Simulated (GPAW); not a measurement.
# H-CC-Cl chair monolayer: simulated STM images

Wanted: filled- and empty-state images of H-CC-Cl chair monolayer, with its work function.

Calculated with GPAW 26.7.0; GPAW, PAW setups; layer in a repeated cell with vacuum, relaxation of atoms and in-plane cell, in the first sound run; inputs show where later runs differ.

Report form: the programs' logs are mostly left out.

## Step 1: The structure

The cell holds 4 atoms: 1 Cl, 2 C and 1 H. Its edges and angles: a = 2.508 Å, b = 2.508 Å, c = 19.357 Å, α = 90.0°, β = 90.0°, γ = 120.0°. Vacuum lies along c.

## Step 2: Relaxing the atoms

Forces are removed first; all later runs use this geometry.

The input, run.py:

```python
import json
import numpy as np
from ase import Atoms
from ase.filters import FrechetCellFilter
from ase.optimize import BFGS
from gpaw import GPAW, PW

slab = Atoms(
    ['Cl', 'C', 'C', 'H'],
    positions=[
        [1.25400, 0.72400, 8.00000],
        [1.25400, 0.72400, 9.78000],
        [-0.00000, 1.44799, 10.28667],
        [-0.00000, 1.44799, 11.35667]],
    cell=[[2.508, 0.0, 0.0], [-1.254, 2.17199, 0.0], [0.0, 0.0, 19.3567]],
    pbc=[True, True, True])

slab.calc = GPAW(mode=PW(600), xc='PBE', kpts={'size': (12, 12, 1), 'gamma': True},
                 occupations={'name': 'fermi-dirac', 'width': 0.05}, nbands='160%',
                 convergence={'density': 1e-05}, maxiter=200,
                 symmetry={'tolerance': 1e-3}, txt='slab.txt')
result = {}
# The in-plane cell is free; stress needs a cell that repeats along all three vectors
path = []
opt = BFGS(FrechetCellFilter(slab, mask=[1, 1, 0, 0, 0, 1]), maxstep=0.2)
opt.attach(lambda: path.append((slab.get_potential_energy(), slab.positions.tolist(), slab.get_forces().tolist())))
result['relaxed'] = bool(opt.run(fmax=0.02, steps=45))
result['path'] = path
result['cell'] = slab.cell.tolist()
print('in-plane lattice', slab.cell.cellpar().round(4)[[0, 1, 5]])
energy = slab.get_potential_energy()
fermi = slab.calc.get_fermi_level()
v = slab.calc.get_electrostatic_potential().mean((0, 1)) - fermi
n = slab.calc.get_pseudo_density().mean((0, 1))
L = slab.cell[2, 2]
z = np.arange(len(v)) * L / len(v)
low, high = slab.positions[:, 2].min(), slab.positions[:, 2].max()
below, above = np.interp([low - 5.8, high + 5.8], z, v)
slopes = [np.interp(x, z, np.gradient(v, z)) for x in (low - 5.8, high + 5.8)]
eps = np.array([[slab.calc.get_eigenvalues(k, s) for k in range(len(slab.calc.get_ibz_k_points()))]
                for s in range(slab.calc.get_number_of_spins())]) - fermi
top, bottom = eps[eps < 0].max(), eps[eps > 0].min()
dipole = slab.get_dipole_moment()[2]
print(f'energy {energy:.4f} eV, Fermi level {fermi:.4f} eV, dipole {dipole:.5f} e A')
print(f'potential 5.8 A off the faces, from the Fermi level: lower {below:.4f} eV, upper {above:.4f} eV')
print(f'slope of the potential there: lower {slopes[0]:.5f}, upper {slopes[1]:.5f} eV/A')
print(f'nearest levels on the mesh: {top:.4f} and {bottom:.4f} eV')
print('magnetic moment', round(slab.get_magnetic_moment(), 3))
result.update(energy=energy, fermi=fermi, dipole=dipole, below=below, above=above, slopes=slopes, edges=[top, bottom],
              z=z.tolist(), v=v.tolist(), n=n.tolist(), positions=slab.positions.tolist(),
              forces=slab.get_forces(apply_constraint=False).tolist(), moments=slab.get_magnetic_moments().tolist())
json.dump(result, open('result.json', 'w'))
```

Started as:

```
> OMP_NUM_THREADS=1 OPENBLAS_NUM_THREADS=1 python run.py
```

Run time: 4.9 min. Hardware: 1 thread of Arm Neoverse N1, shared host; peak memory 0.25 GiB.

Numbers from this step:

```yaml
dipole_along_the_normal: 0.09884 e·Å
levels_nearest_the_fermi_level_on_the_mesh: -0.3677, 0.3294 eV from the Fermi level
```

The electrostatic potential energy of an electron (without an applied field's), less the Fermi level, planar mean by z:

```
z (Å)  electrostatic potential energy of an electron (without an applied field's), less the Fermi level, planar mean (eV)
  0.0                                                                                                                2.16
  0.5                                                                                                                2.23
  1.0                                                                                                                2.30
  1.5                                                                                                                2.37
  2.0                                                                                                                2.44
  2.5                                                                                                                2.51
  3.0                                                                                                                2.58
  3.5                                                                                                                2.65
  4.0                                                                                                                2.72
  4.5                                                                                                                2.79
  5.0                                                                                                                2.86
  5.5                                                                                                                2.92
  6.0                                                                                                                2.96
  6.5                                                                                                                2.82
  7.0                                                                                                                1.55
  7.5                                                                                                               -6.53
  8.0                                                                                                               -25.9
  8.5                                                                                                               -9.03
  9.0                                                                                                               -1.91
  9.5                                                                                                               -11.0
 10.0                                                                                                               -21.4
 10.5                                                                                                               -12.3
 11.0                                                                                                               -2.06
 11.5                                                                                                               -1.91
 12.0                                                                                                               0.489
 12.5                                                                                                                1.06
 13.0                                                                                                                1.23
 13.5                                                                                                                1.33
 14.0                                                                                                                1.40
 14.5                                                                                                                1.47
 15.0                                                                                                                1.55
 15.5                                                                                                                1.62
 16.0                                                                                                                1.69
 16.5                                                                                                                1.76
 17.0                                                                                                                1.83
 17.5                                                                                                                1.90
 18.0                                                                                                                1.97
 18.5                                                                                                                2.04
 19.0                                                                                                                2.11
```

The pseudo valence density, planar mean by z:

z (Å), pseudo valence density, planar mean (e/Å³) and a bar:
```
        5      0.000 
        6      0.003 
        7      0.126 ####
        8      0.702 #######################
        9      0.318 ###########
       10      0.904 ##############################
       11      0.302 ##########
       12      0.037 #
       13      0.001 
       14      0.000
```

The relaxation lowered the energy of the cell by 1.04 eV (energies extrapolated to zero smearing; the optimiser's log prints free energies). The largest force left on a free atom is 0.0077 eV/Å.

## Step 3: Plane waves, PBE

With the geometry fixed, the planar mean of the potential gives the vacuum level on each side.

This step: GPAW, PAW setups; slab in vacuum (GPAW 26.7.0).

The input, run.py:

```python
import json
import numpy as np
from ase import Atoms
from ase.dft.stm import STM
from gpaw import GPAW, PW

slab = Atoms(
    ['Cl', 'C', 'C', 'H'],
    positions=[
        [1.37973, 0.79659, 8.00000],
        [1.37973, 0.79659, 9.76633],
        [-0.00000, 1.59316, 10.23551],
        [-0.00000, 1.59316, 11.34178]],
    cell=[[2.75945, -0.0, 0.0], [-1.37973, 2.38975, 0.0], [0.0, 0.0, 19.3418]],
    pbc=[True, True, False])

slab.calc = GPAW(mode=PW(500), xc='PBE', kpts={'size': (12, 12, 1), 'gamma': True},
                 occupations={'name': 'fermi-dirac', 'width': 0.05}, nbands='160%',
                 convergence={'density': 1e-05}, maxiter=200,
                 poissonsolver={'dipolelayer': 'xy'},
                 symmetry={'tolerance': 1e-3}, txt='slab.txt')
result = {}
energy = slab.get_potential_energy()
fermi = slab.calc.get_fermi_level()
v = slab.calc.get_electrostatic_potential().mean((0, 1)) - fermi
n = slab.calc.get_pseudo_density().mean((0, 1))
L = slab.cell[2, 2]
z = np.arange(len(v)) * L / len(v)
low, high = slab.positions[:, 2].min(), slab.positions[:, 2].max()
below, above = np.interp([low - 5.8, high + 5.8], z, v)
slopes = [np.interp(x, z, np.gradient(v, z)) for x in (low - 5.8, high + 5.8)]
eps = np.array([[slab.calc.get_eigenvalues(k, s) for k in range(len(slab.calc.get_ibz_k_points()))]
                for s in range(slab.calc.get_number_of_spins())]) - fermi
top, bottom = eps[eps < 0].max(), eps[eps > 0].min()
dipole = slab.get_dipole_moment()[2]
print(f'energy {energy:.4f} eV, Fermi level {fermi:.4f} eV, dipole {dipole:.5f} e A')
print(f'potential 5.8 A off the faces, from the Fermi level: lower {below:.4f} eV, upper {above:.4f} eV')
print(f'slope of the potential there: lower {slopes[0]:.5f}, upper {slopes[1]:.5f} eV/A')
print(f'nearest levels on the mesh: {top:.4f} and {bottom:.4f} eV')
print('magnetic moment', round(slab.get_magnetic_moment(), 3))
result.update(energy=energy, fermi=fermi, dipole=dipole, below=below, above=above, slopes=slopes, edges=[top, bottom],
              z=z.tolist(), v=v.tolist(), n=n.tolist(), positions=slab.positions.tolist(),
              forces=slab.get_forces(apply_constraint=False).tolist(), moments=slab.get_magnetic_moments().tolist())

# Images need the states of the whole zone, up to time reversal
slab.calc = slab.calc.fixed_density(symmetry={'point_group': False}, txt='states.txt', nbands='220%',
                                    convergence={'bands': 'CBM+0.8'})
stm = STM(slab)
result['stm'] = []
for bias in [-0.5, 0.5]:
    height = high + 3.0
    current = stm.get_averaged_current(bias, height)
    x, y, h = stm.scan(bias, current)
    i, f = divmod(height / L * stm.ldos.shape[2], 1)
    I = abs((1 - f) * stm.ldos[:, :, int(i)] + f * stm.ldos[:, :, int(i) + 1])
    print(f'bias {bias} V: mean current at 3.0 A {current:.4e}, corrugation {np.ptp(h):.4f} A')
    result['stm'].append(dict(bias=bias, current=current, h=(h - high).tolist(), I=I.tolist()))
json.dump(result, open('result.json', 'w'))
```

Run time: 1.7 min. Hardware: 1 thread; peak memory 0.32 GiB.

Numbers from this step:

* dipole along the normal: 0.07605 e·Å
* levels nearest the Fermi level on the mesh: -0.2618, 0.2230 eV from the Fermi level
* upper work function: 1.169 eV
* lower work function: 3.256 eV
* corrugation 0.5: 0.01823 Å
* upper ionisation energy: 1.431 eV

Table of electrostatic potential energy of an electron (without an applied field's), less the Fermi level, planar mean by z:

```
z (Å)  electrostatic potential energy of an electron (without an applied field's), less the Fermi level, planar mean (eV)
  0.0                                                                                                                2.21
  0.5                                                                                                                3.26
  1.0                                                                                                                3.26
  1.5                                                                                                                3.26
  2.0                                                                                                                3.26
  2.5                                                                                                                3.26
  3.0                                                                                                                3.26
  3.5                                                                                                                3.26
  4.0                                                                                                                3.26
  4.5                                                                                                                3.26
  5.0                                                                                                                3.25
  5.5                                                                                                                3.25
  6.0                                                                                                                3.21
  6.5                                                                                                                2.99
  7.0                                                                                                                1.54
  7.5                                                                                                               -7.14
  8.0                                                                                                               -25.9
  8.5                                                                                                               -8.22
  9.0                                                                                                               -1.86
  9.5                                                                                                               -11.6
 10.0                                                                                                               -21.3
 10.5                                                                                                               -11.5
 11.0                                                                                                               -1.93
 11.5                                                                                                               -1.72
 12.0                                                                                                               0.541
 12.5                                                                                                                1.03
 13.0                                                                                                                1.13
 13.5                                                                                                                1.16
 14.0                                                                                                                1.16
 14.5                                                                                                                1.17
 15.0                                                                                                                1.17
 15.5                                                                                                                1.17
 16.0                                                                                                                1.17
 16.5                                                                                                                1.17
 17.0                                                                                                                1.17
 17.5                                                                                                                1.17
 18.0                                                                                                                1.17
 18.5                                                                                                                1.17
 19.0                                                                                                                1.32
```

Pseudo valence density, planar mean against z:

```
z (Å)  pseudo valence density, planar mean (e/Å³)
  5.0                                      7.8e-5
  5.5                                      5.1e-4
  6.0                                     0.00307
  6.5                                      0.0213
  7.0                                       0.134
  7.5                                       0.560
  8.0                                       0.703
  8.5                                       0.569
  9.0                                       0.326
  9.5                                       0.557
 10.0                                       0.895
 10.5                                       0.577
 11.0                                       0.295
 11.5                                       0.157
 12.0                                      0.0340
 12.5                                     0.00709
 13.0                                     0.00149
 13.5                                      3.5e-4
 14.0                                      9.4e-5
 14.5                                      2.7e-5
```

(Part 1 of 2 ends here.)

[Logs are printed without paths, hosts, clocks, repeated set-up lines and the standing remarks that a program may print on its own settings, such as how far it seeks lower states.]

[Hosts, paths, dates, database ids (printed as entryN), source tags and the programs' standing remarks are cut or masked in the printed files.]
